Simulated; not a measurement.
Cu Kα1 powder pattern (kinematic, no thermal factors).
```csv
2θ (°),relative intensity
18.56,34
30.12,33
32.05,100
37.64,21
38.90,58
43.43,13
52.25,24
54.02,7
55.93,12
57.88,2
59.95,15
61.49,5
62.62,13
66.16,23
67.01,11
70.21,3
72.98,8
78.48,2
80.14,2
80.35,2
81.72,4
83.51,6
84.86,4
85.86,11
89.84,10
```

The pattern is computed from a structure relaxed with DFT PBE, scalar-relativistic, plane waves, PAW. No spin polarisation. Its elements are Cl, Sn.

Q: Give the structure.

A: SnCl.
Space group R-3m:H (No. 166). a = 3.499 Å, b = 3.499 Å, c = 14.328 Å, α = 90.00°, β = 90.00°, γ = 120.00°
| atom | site | symmetry | x | y | z |
| --- | --- | --- | --- | --- | --- |
| Sn | 3b | -3m | 0.6667 | 0.3333 | 0.8333 |
| Cl | 3a | -3m | 0.0000 | 0.0000 | 0.0000 |

A pattern alone doesn't exclude other cells with like lines; this is the one computed.

It was reached by relaxing an invented guess, and it needn't be the stable form of this composition.

Wall times with 2 atoms in the input, where recorded: PBE single point, 49 s; PBE cell relaxation, 78 s. They ran on one thread of Arm Neoverse V2. This isn't a like-for-like benchmark. The hosts were shared with other jobs. The program was a development build.
